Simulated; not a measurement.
# Cu27H4C4S slab: levels of theory

Aim: for Cu27H4C4S slab, compare levels of theory; the runs are relaxing the atoms and single point.

Computed with an electronic-structure code (DFT PBE+D3(BJ), scalar-relativistic, plane waves, PAW, and further levels as typed in the inputs, unless a step's input says otherwise).

## (1) The starting structure

Symmetry: P1, No. 1, triclinic system. Conventional cell: a = 7.669 Å, b = 7.669 Å, c = 22.174 Å, α = 90.00°, β = 90.00°, γ = 120.00°. Cu (site symmetry 1) is surrounded by 9 Cu at 2.56 Å. Only part of the 36 independent sites is listed.

Structure file:

```
Cu S C H
1.0
     7.66857    0.00000    0.00000
     3.83429    6.64118    0.00000
     0.00000    0.00000   22.17424
Cu S C H
27 1 4 4
Direct
  0.11111 0.11111 0.40588
  0.44444 0.11111 0.40588
  0.77778 0.11111 0.40588
  0.11111 0.44444 0.40588
  0.44444 0.44444 0.40588
  0.77778 0.44444 0.40588
  0.11111 0.77778 0.40588
  0.44444 0.77778 0.40588
  0.77778 0.77778 0.40588
  0.88889 0.22222 0.50000
  0.22222 0.22222 0.50000
  0.55556 0.22222 0.50000
  0.88889 0.55556 0.50000
  0.22222 0.55556 0.50000
  0.55556 0.55556 0.50000
  0.88889 0.88889 0.50000
  0.22222 0.88889 0.50000
  0.55556 0.88889 0.50000
  0.00000 0.00000 0.59412
  0.33333 0.00000 0.59412
  0.66667 0.00000 0.59412
  0.00000 0.33333 0.59412
  0.33333 0.33333 0.59412
  0.66667 0.33333 0.59412
  0.00000 0.66667 0.59412
  0.33333 0.66667 0.59412
  0.66667 0.66667 0.59412
  0.50000 0.33333 0.70461
  0.55303 0.51913 0.72303
  0.73882 0.14754 0.72303
  0.74820 0.44012 0.74269
  0.85499 0.22655 0.74269
  0.43867 0.67594 0.71850
  0.78128 0.99072 0.71850
  0.81169 0.53238 0.75652
  0.01074 0.13428 0.75652
```

## (2) Relaxing the atoms: Cu27H4C4S slab, no spin

Input file input.yaml:

```yaml
crystal:
  lattice:
    - [7.668573042, 0.0, 0.0]
    - [3.834286521, 6.6411790651, 0.0]
    - [0.0, 0.0, 22.1742424462]
  atoms:
    - { symbol: Cu, position: [0.1111111111, 0.1111111111, 0.4058763235] }
    - { symbol: Cu, position: [0.4444444444, 0.1111111111, 0.4058763235] }
    - { symbol: Cu, position: [0.7777777778, 0.1111111111, 0.4058763235] }
    - { symbol: Cu, position: [0.1111111111, 0.4444444444, 0.4058763235] }
    - { symbol: Cu, position: [0.4444444444, 0.4444444444, 0.4058763235] }
    - { symbol: Cu, position: [0.7777777778, 0.4444444444, 0.4058763235] }
    - { symbol: Cu, position: [0.1111111111, 0.7777777778, 0.4058763235] }
    - { symbol: Cu, position: [0.4444444444, 0.7777777778, 0.4058763235] }
    - { symbol: Cu, position: [0.7777777778, 0.7777777778, 0.4058763235] }
    - { symbol: Cu, position: [-0.1111111111, 0.2222222222, 0.5] }
    - { symbol: Cu, position: [0.2222222222, 0.2222222222, 0.5] }
    - { symbol: Cu, position: [0.5555555556, 0.2222222222, 0.5] }
    - { symbol: Cu, position: [-0.1111111111, 0.5555555556, 0.5] }
    - { symbol: Cu, position: [0.2222222222, 0.5555555556, 0.5] }
    - { symbol: Cu, position: [0.5555555556, 0.5555555556, 0.5] }
    - { symbol: Cu, position: [-0.1111111111, 0.8888888889, 0.5] }
    - { symbol: Cu, position: [0.2222222222, 0.8888888889, 0.5] }
    - { symbol: Cu, position: [0.5555555556, 0.8888888889, 0.5] }
    - { symbol: Cu, position: [0.0, 0.0, 0.5941236765] }
    - { symbol: Cu, position: [0.3333333333, 0.0, 0.5941236765] }
    - { symbol: Cu, position: [0.6666666667, 0.0, 0.5941236765] }
    - { symbol: Cu, position: [0.0, 0.3333333333, 0.5941236765] }
    - { symbol: Cu, position: [0.3333333333, 0.3333333333, 0.5941236765] }
    - { symbol: Cu, position: [0.6666666667, 0.3333333333, 0.5941236765] }
    - { symbol: Cu, position: [0.0, 0.6666666667, 0.5941236765] }
    - { symbol: Cu, position: [0.3333333333, 0.6666666667, 0.5941236765] }
    - { symbol: Cu, position: [0.6666666667, 0.6666666667, 0.5941236765] }
    - { symbol: S, position: [0.5, 0.3333333333, 0.7046122312] }
    - { symbol: C, position: [0.5530251842, 0.5191250411, 0.7230331143] }
    - { symbol: C, position: [0.7388168919, 0.1475416256, 0.7230331143] }
    - { symbol: C, position: [0.7482032627, 0.4401175343, 0.7426852397] }
    - { symbol: C, position: [0.8549874637, 0.2265491324, 0.7426852397] }
    - { symbol: H, position: [0.4386678343, 0.6759446344, 0.7184951417] }
    - { symbol: H, position: [0.7812791353, -0.0092779677, 0.7184951417] }
    - { symbol: H, position: [0.8116929582, 0.5323844336, 0.7565239237] }
    - { symbol: H, position: [1.0107440584, 0.1342822331, 0.7565239237] }
scf:
  occupations: { method: gaussian, width: 0.1 }
output:
  forces: true
  write_density: true
  write_potential: true
  elf: true
  volumetric_format: npy
hamiltonian:
  xc: pbe
  dispersion: d3bj
kpoints:
  mp_grid: { grid: [4, 4, 1] }
efield:
  axis: 3
  dipole_correction: true
relax:
  f_tol: 0.01
  max_steps: 70
  constraints: [{ sites: [0, 1, 2, 3, 4, 5, 6, 7, 8] }, { site: 27, fix: xy }]
```

On the command line:

```
$ dft run input.yaml --threads 8 --pin off --max-ram 16384MiB --backend cpu --events-out ev --progress --plain --runs-dir out
```

The program printed:

```text
Warning: RAYON_NUM_THREADS=8 ignored (pool sized by the plan → 8); use --threads N
Engine: dft, x86_64-unknown-linux-gnu
Pseudopotentials: kind: paw
Pseudopotential: Cu, paw, valence charge 19, recommended cutoff 420 eV (normal), Cu.paw
Pseudopotential: S, paw, valence charge 6, recommended cutoff 420 eV (normal), S.paw
Pseudopotential: C, paw, valence charge 4, recommended cutoff 420 eV (normal), C.paw
Pseudopotential: H, paw, valence charge 1, recommended cutoff 420 eV (normal), H.paw
Functional definition: PBE
  parameter kappa = 0.804
  parameter beta = 0.06672455060314922
  exchange = pbe_x(kappa = kappa, mu = beta*pi^2/3)
  correlation = pbe_c(beta = beta)
Crystal: 36 atoms, lattice volume = 1129.298 Å³
Basis set: ecut = 420 eV, 22005 PW (Γ), exchange–correlation on 108×108×300 points (8 copies of the dense FFT grid, shifted against one another)
Bands: 324, of which v1, the nominal top of the filled ones, is band 270 counted from 1 (269 counted from 0)
Symmetry: 1 space group operations
Space group: P1 (ITA 1), of the structure as read, at distance tolerance 1.0e-4 Å
k-points: 10 of 16 (time reversal used)
Non-local potential: Cu, projectors of the file, l = 0: 3, l = 1: 2, l = 2: 3, l = 3: 1
Non-local potential: S, projectors of the file, l = 0: 2, l = 1: 2, l = 2: 2
Non-local potential: C, projectors of the file, l = 0: 2, l = 1: 2, l = 2: 1
Non-local potential: H, projectors of the file, l = 0: 2, l = 1: 1
PAW form: soft (Blöchl's): semilocal exchange-correlation on the pseudo side does not see the compensation charge
PAW one-centre angular grid: Cu, 590 points (default); XC on 64 Gauss nodes
PAW one-centre angular grid: S, 110 points (default); XC on 64 Gauss nodes
PAW one-centre angular grid: C, 110 points (default); XC on 64 Gauss nodes
PAW one-centre angular grid: H, 110 points (default); XC on 64 Gauss nodes
Initial density: superposition of atomic densities (neutral atoms: chi_scale 0, normalization atom), corrected by the library's trained network
Initial wavefunctions: pseudopotential atomic-orbital guess
Functional: x = pbe(κ = 0.804, μ = 0.2195149727645171), c = pbe(β = 0.06672455060314922)
SCF iter   1: F=—  HF=-180851.233774 eV  |F-HF|=—  |Δ(HF+E_count)|=         —  Δρ=2.66e-3  dr2=3.40e-1  ethr=1.77e-3  p=0.223 e·Å  D=3.57e-2 V/Å  ΔV_dip=-0.79 eV  dr2_dipole=2.00e-2  V_vac-E_F(+/−)=4.04/4.83 eV  ⟨swp⟩=6.9  Hψ=13310  notcnv=0  defer=285
efield: sawtooth ramp at fractional position 0.0312 (placed from the atoms, in the widest stretch of the axis that holds none; the zero of the levels goes with the place), width 0.1000; the density the first Hamiltonian is built on has a dipole p = 0.223 e·Å; the dipole correction subtracts the counter field D = 3.57e-2 V/Å, which shifts the + side's vacuum level by -0.79 eV against the − side's; the planar-averaged density in the ramp window peaks in size at 7.7e-5 e/Å³
preconditioner: auto → LDOS  [metal: Δε(μ)=0.023 eV  Ē_g=7.838 eV  σ=0.100 eV  W_gap=0.13  n_scr=250 (ndim 8)  ℏωp=19.9 eV  f_vac=0.604  D(μ)=29.04/eV (n_scr^D=188)  β→1.0]
SCF iter   2: F=—  HF=-180851.240659 eV  |F-HF|=—  |Δ(HF+E_count)|=   6.88e-3  Δρ=4.35e-3  dr2=1.99e-1  ethr=6.30e-5  p=0.320 e·Å  D=5.13e-2 V/Å  ΔV_dip=-1.14 eV  dr2_dipole=1.08e-2  V_vac-E_F(+/−)=3.67/4.81 eV  ⟨swp⟩=2.0  Hψ=5422  notcnv=0  defer=448
SCF iter   3: F=—  HF=-180851.231293 eV  |F-HF|=—  |Δ(HF+E_count)|=   9.37e-3  Δρ=2.35e-3  dr2=7.86e-2  ethr=3.70e-5  p=0.300 e·Å  D=4.81e-2 V/Å  ΔV_dip=-1.07 eV  dr2_dipole=7.33e-3  V_vac-E_F(+/−)=3.72/4.79 eV  ⟨swp⟩=2.0  Hψ=4478  notcnv=0  defer=448
SCF iter   4: F=—  HF=-180851.222280 eV  |F-HF|=—  |Δ(HF+E_count)|=   9.01e-3  Δρ=1.13e-3  dr2=4.43e-2  ethr=1.46e-5  p=0.302 e·Å  D=4.84e-2 V/Å  ΔV_dip=-1.07 eV  dr2_dipole=4.78e-3  V_vac-E_F(+/−)=3.72/4.79 eV  ⟨swp⟩=2.0  Hψ=4262  notcnv=0  defer=448
[... 65 lines left out ...]
  atom  15  Cu    -0.00010982    -0.00021594     0.00007476
  atom  16  Cu     0.00004439     0.00024788    -0.00006237
  atom  17  Cu    -0.00002406     0.00006822    -0.00024260
  atom  18  Cu    -0.00000220     0.00011065    -0.00003025
  atom  19  Cu     0.00000835     0.00022823    -0.00002441
  atom  20  Cu     0.00004486     0.00018149     0.00000984
  atom  21  Cu    -0.00005129     0.00007493    -0.00017360
  atom  22  Cu     0.00002954     0.00007753    -0.00032481
  atom  23  Cu    -0.00001186     0.00004571    -0.00010487
  atom  24  Cu    -0.00022379     0.00049272    -0.00067360
  atom  25  Cu     0.00010148    -0.00024334    -0.00001880
  atom  26  Cu    -0.00014667     0.00004151    -0.00035037
  atom  27  Cu     0.00000810    -0.00012550    -0.00031501
  atom  28  S     -0.02291896    -0.00378420     0.00054317
  atom  29  C      0.00209814     0.00142610    -0.00007264
  atom  30  C      0.00154919    -0.00169944    -0.00002584
  atom  31  C     -0.00157631    -0.00089218     0.00009545
  atom  32  C     -0.00204729    -0.00012279     0.00044451
  atom  33  H      0.00035609    -0.00054289    -0.00046371
  atom  34  H     -0.00021584     0.00039395    -0.00042262
  atom  35  H      0.00024695    -0.00082622     0.00008598
  atom  36  H     -0.00011556     0.00002815     0.00012236
  max |Σ_I F_I| component: 4.67e-5 eV/Å
--- Band table (eV; the first three rows and the last of 10) ---
[... 4 lines left out ...]
--- Relaxed structure (15 steps of the walk, 13 accepted, 0 SCFs on fresh bases) ---
  F+E_penalty+E_count = -180851.37461115 eV   max|allowed force component| = 2.098e-3 eV/Å
  atoms:
    - { symbol: Cu, position: [0.11111111110000002, 0.1111111111, 0.4058763235] }
    - { symbol: Cu, position: [0.44444444439999997, 0.1111111111, 0.4058763235] }
    - { symbol: Cu, position: [0.7777777777999999, 0.1111111111, 0.4058763235] }
    - { symbol: Cu, position: [0.11111111110000002, 0.4444444444, 0.4058763235] }
    - { symbol: Cu, position: [0.4444444444000001, 0.4444444444, 0.4058763235] }
    - { symbol: Cu, position: [0.7777777778, 0.4444444444, 0.4058763235] }
    - { symbol: Cu, position: [0.11111111109999994, 0.7777777778000001, 0.4058763235] }
    - { symbol: Cu, position: [0.44444444439999986, 0.7777777778000001, 0.4058763235] }
    - { symbol: Cu, position: [0.7777777778, 0.7777777778000001, 0.4058763235] }
    - { symbol: Cu, position: [-0.10957442930671848, 0.2217720131775472, 0.4974152747121602] }
    - { symbol: Cu, position: [0.22320783950716716, 0.22222870875903833, 0.49803175947548856] }
    - { symbol: Cu, position: [0.555143439767531, 0.22204041346315434, 0.4973907827630929] }
    - { symbol: Cu, position: [-0.1107379342235299, 0.555498494018678, 0.49781364480921414] }
    - { symbol: Cu, position: [0.2230016956049478, 0.5550989356754806, 0.49795003190938936] }
    - { symbol: Cu, position: [0.5554430956460386, 0.5566740847198592, 0.4972822243088442] }
    - { symbol: Cu, position: [-0.11049595048625654, 0.8890101772683972, 0.4976921487188563] }
    - { symbol: Cu, position: [0.22253261129394264, 0.8896990040269714, 0.4976171861982437] }
    - { symbol: Cu, position: [0.5556340305841678, 0.8888366914454015, 0.4976663230346965] }
    - { symbol: Cu, position: [0.0010485271706097905, 6.892616154584488e-6, 0.5895820432431941] }
    - { symbol: Cu, position: [0.33429144090803764, 0.00016922673721996167, 0.5899281460069116] }
    - { symbol: Cu, position: [0.6680213039838936, -0.0016578943004847862, 0.5890134848649718] }
    - { symbol: Cu, position: [0.0016005981725430163, 0.3335757197181105, 0.5895432721549688] }
    - { symbol: Cu, position: [0.33437239380244366, 0.33360711850896463, 0.5905585829994193] }
    - { symbol: Cu, position: [0.6673337666909596, 0.33376397817511005, 0.5869338951445566] }
    - { symbol: Cu, position: [0.0009115852574255179, 0.6668222706133199, 0.5899928953477374] }
    - { symbol: Cu, position: [0.33277077528337135, 0.6687459182142989, 0.5890199781842178] }
    - { symbol: Cu, position: [0.6675264271684889, 0.6671671370594717, 0.5895800383913621] }
    - { symbol: S, position: [0.5, 0.3333333333, 0.7207063736949956] }
    - { symbol: C, position: [0.5644584352968054, 0.5186079644956091, 0.7240473634396373] }
    - { symbol: C, position: [0.7484617531063116, 0.14514773401190248, 0.7246073740467641] }
    - { symbol: C, position: [0.7699404011862354, 0.4375746323622215, 0.727781414700642] }
    - { symbol: C, position: [0.8756210131949423, 0.22306589636642501, 0.7280809264914464] }
    - { symbol: H, position: [0.4478959618620126, 0.6759338796697377, 0.7220738546201221] }
    - { symbol: H, position: [0.7865982883259743, -0.011468930912184734, 0.7230584440980913] }
    - { symbol: H, position: [0.8425974085745891, 0.528285009239155, 0.7295027757933756] }
    - { symbol: H, position: [1.0387639919651417, 0.13015828632255227, 0.7300400127455664] }
```

Wall time 15 min (8 threads of Intel Xeon Platinum 8488C (Sapphire Rapids), shared host); peak memory 13 GiB.

The steps of the relaxation:

```csv
step,energy from step 1 (eV/cell),largest force component (eV/Å)
1,0.0000,0.4104
2,-0.0871,0.2292
3,-0.1273,0.1536
4,-0.1335,0.1472
5,-0.1422,0.0785
6,-0.1468,0.0610
7,-0.1499,0.1649
8,-0.1536,0.0834
9,-0.1551,0.0780
10,-0.1556,0.0308
11,-0.1556,0.0287
12,-0.1556,0.0309
13,-0.1556,0.0285
14,-0.1557,0.0045
15,-0.1558,0.0021
```

Step 1 is the start. Steps 11, 13 were tried and not accepted.

The cell repeats along c, and a dipole correction in the vacuum removes the field between the copies.

Atoms 1, 2, 3, 4, 5, 6, 7, 8, 9, counted from 1, stay fixed.

Density in a lattice plane of the grid's cell (edges 7.67 and 7.67 Å, at 0.724 of the third edge), which holds S and C and H.

Ten even steps from ' ' (0.00 e/Å³) to '@' (2.08 e/Å³):
```
                                    ..----..    
                                                
                                                
                                                
                    ..                          
                  ..==++::                      
                  ..==%%**::..                  
                    ::++%%##--............      
                    ..--##@@##++==----++++::    
                  ....--**%%%%@@%%####%%%%++..  
                ..::--==**######%%@@%%%%##==..  
                ..--====++**++----++##@@##--..  
                ..--++--..====::..::==%%%%==..  
                  ..==++::--++==::..--**@@##--..
..                  ..--====****++====**%%%%**--
==..                    ..::--++####%%@@@@%%%%##
%%**..                      ..::++##%%@@%%##**##
--++--                          ::**@@%%++--::::
  ....                          ..--##%%==::..  
                                  ..++@@==..    
```
Columns run along the first of these edges and rows up along the second, over one cell in 24 and 20 even steps from the bottom left corner. Atoms in the plane (fractional): S at (0.50, 0.33), C at (0.56, 0.52), C at (0.75, 0.15), C at (0.77, 0.44), C at (0.88, 0.22), H at (0.45, 0.68), H at (0.79, 0.99), H at (0.84, 0.53), H at (0.04, 0.13).

ELF in the same plane.

Ten even steps from ' ' (0.00) to '@' (1.00):
```
      ..                        ::%%@@@@@@@@++  
                                  --%%@@@@@@##::
                ......              ..--**##==..
              ::##%%%%++..                      
              ==@@@@@@@@##::                    
              ::%%@@@@@@@@**..    ..::..        
                --%%@@@@@@%%--..  --##%%##--    
                  --##@@@@%%++--::==%%@@@@@@**..
              ......--**++::--****++%%@@@@@@@@**
--        ..::========****::..**@@**++@@@@@@@@%%
==        ..==######**##%%%%++**%%**..--%%@@@@%%
..          ==##@@@@##==**%%##++==++==--++**++--
            --##@@@@%%--  ::++--....++%%%%##==..
..            ==%%@@@@##::..++**--..--##%%%%**--
++==..        ..==##%%%%**++%%%%##++****--::++**
@@@@%%==          --********##%%%%==++%%##..==%%
@@@@@@@@==          ..::::::--++**::  ++%%##++%%
@@@@@@@@##..                  ::++##++--++**++**
**@@@@@@%%::                  ..**@@@@@@##==::::
  --##%%++..                  ..**@@@@@@@@##::  
```
Columns run along the first of these edges and rows up along the second, over one cell in 24 and 20 even steps from the bottom left corner. Atoms in the plane (fractional): S at (0.50, 0.33), C at (0.56, 0.52), C at (0.75, 0.15), C at (0.77, 0.44), C at (0.88, 0.22), H at (0.45, 0.68), H at (0.79, 0.99), H at (0.84, 0.53), H at (0.04, 0.13).

Both are smooth fields of the valence electrons: close to the nuclei they are not physical.

Outside the cores ELF peaks at 1.00 at H; 0.96 beside S, off the lines to its neighbours, 0.9 Å from S; 0.94 on the C–C line, 0.7 Å from C.

## (3) Single point: PBE

It takes the final geometry of step 2.

Input file input.yaml:

```yaml
crystal:
  lattice:
    - [7.668573042, 0.0, 0.0]
    - [3.834286521, 6.6411790651, 0.0]
    - [0.0, 0.0, 22.1742424462]
  atoms:
    - { symbol: Cu, position: [0.1111111111, 0.1111111111, 0.4058763235] }
    - { symbol: Cu, position: [0.4444444444, 0.1111111111, 0.4058763235] }
    - { symbol: Cu, position: [0.7777777778, 0.1111111111, 0.4058763235] }
    - { symbol: Cu, position: [0.1111111111, 0.4444444444, 0.4058763235] }
    - { symbol: Cu, position: [0.4444444444, 0.4444444444, 0.4058763235] }
    - { symbol: Cu, position: [0.7777777778, 0.4444444444, 0.4058763235] }
    - { symbol: Cu, position: [0.1111111111, 0.7777777778, 0.4058763235] }
    - { symbol: Cu, position: [0.4444444444, 0.7777777778, 0.4058763235] }
    - { symbol: Cu, position: [0.7777777778, 0.7777777778, 0.4058763235] }
    - { symbol: Cu, position: [-0.1095744293, 0.2217720132, 0.4974152747] }
    - { symbol: Cu, position: [0.2232078395, 0.2222287088, 0.4980317595] }
    - { symbol: Cu, position: [0.5551434398, 0.2220404135, 0.4973907828] }
    - { symbol: Cu, position: [-0.1107379342, 0.555498494, 0.4978136448] }
    - { symbol: Cu, position: [0.2230016956, 0.5550989357, 0.4979500319] }
    - { symbol: Cu, position: [0.5554430956, 0.5566740847, 0.4972822243] }
    - { symbol: Cu, position: [-0.1104959505, 0.8890101773, 0.4976921487] }
    - { symbol: Cu, position: [0.2225326113, 0.889699004, 0.4976171862] }
    - { symbol: Cu, position: [0.5556340306, 0.8888366914, 0.497666323] }
    - { symbol: Cu, position: [0.0010485272, 6.8926e-06, 0.5895820432] }
    - { symbol: Cu, position: [0.3342914409, 0.0001692267, 0.589928146] }
    - { symbol: Cu, position: [0.668021304, -0.0016578943, 0.5890134849] }
    - { symbol: Cu, position: [0.0016005982, 0.3335757197, 0.5895432722] }
    - { symbol: Cu, position: [0.3343723938, 0.3336071185, 0.590558583] }
    - { symbol: Cu, position: [0.6673337667, 0.3337639782, 0.5869338951] }
    - { symbol: Cu, position: [0.0009115853, 0.6668222706, 0.5899928953] }
    - { symbol: Cu, position: [0.3327707753, 0.6687459182, 0.5890199782] }
    - { symbol: Cu, position: [0.6675264272, 0.6671671371, 0.5895800384] }
    - { symbol: S, position: [0.5, 0.3333333333, 0.7207063737] }
    - { symbol: C, position: [0.5644584353, 0.5186079645, 0.7240473634] }
    - { symbol: C, position: [0.7484617531, 0.145147734, 0.724607374] }
    - { symbol: C, position: [0.7699404012, 0.4375746324, 0.7277814147] }
    - { symbol: C, position: [0.8756210132, 0.2230658964, 0.7280809265] }
    - { symbol: H, position: [0.4478959619, 0.6759338797, 0.7220738546] }
    - { symbol: H, position: [0.7865982883, -0.0114689309, 0.7230584441] }
    - { symbol: H, position: [0.8425974086, 0.5282850092, 0.7295027758] }
    - { symbol: H, position: [1.038763992, 0.1301582863, 0.7300400127] }
scf:
  occupations: { method: gaussian, width: 0.1 }
output:
  forces: true
hamiltonian:
  xc: pbe
kpoints:
  mp_grid: { grid: [4, 4, 1] }
efield:
  axis: 3
  dipole_correction: true
```

On the command line:

```
$ dft run input.yaml --threads 8 --pin off --max-ram 16384MiB --backend cpu --events-out ev --progress --plain --runs-dir out
```

The program printed, cut to the lines that bear on the results:

```text
Warning: RAYON_NUM_THREADS=8 ignored (pool sized by the plan → 8); use --threads N
[...]
[... 6 set-up lines as earlier in the session ...]
[...]
Crystal: 36 atoms, lattice volume = 1129.298 Å³
Basis set: ecut = 420 eV, 22005 PW (Γ), exchange–correlation on 108×108×300 points (8 copies of the dense FFT grid, shifted against one another)
Bands: 306, of which v1, the nominal top of the filled ones, is band 270 counted from 1 (269 counted from 0)
[... 2 set-up lines as earlier in the session ...]
[...]
SCF converged after 15 iterations
Free energy (F): -180839.805406 eV
[...]
E sigma→0 (E₀):  -180839.732708 eV
Entropy (-TS):   -0.145397 eV (-4.039 meV/atom)
Fermi energy:    2.332409 eV
Dipole field:    D = 0.036810 V/Å  (p = 0.229728 e·Å, saw-weighted, corrected)
Work function:   Φ+ = 3.9250 eV   Φ− = 4.7413 eV
Levels:          The Fermi level and band energies are counted from a zero that moves with the ramp; work functions are not
[...]
--- Forces (eV/Å), atoms counted from 1 ---
  atom   1  Cu     0.01333716     0.00172007    -0.14045932
  atom   2  Cu    -0.00762088     0.00058278    -0.14763863
  atom   3  Cu     0.00382878    -0.01912620    -0.15171985
  atom   4  Cu    -0.00254566     0.00145640    -0.12311771
  atom   5  Cu    -0.01679017     0.00747457    -0.15044366
  atom   6  Cu     0.02570237     0.01363445    -0.15573328
  atom   7  Cu     0.00051181    -0.00288755    -0.13466350
  atom   8  Cu     0.00199753     0.00776239    -0.16117616
[...]
```

Run time: 58 s. Hardware: 8 threads of Intel Xeon Platinum 8488C (Sapphire Rapids), shared host; peak memory 10 GiB.

(Part 1 of 2 ends here.)
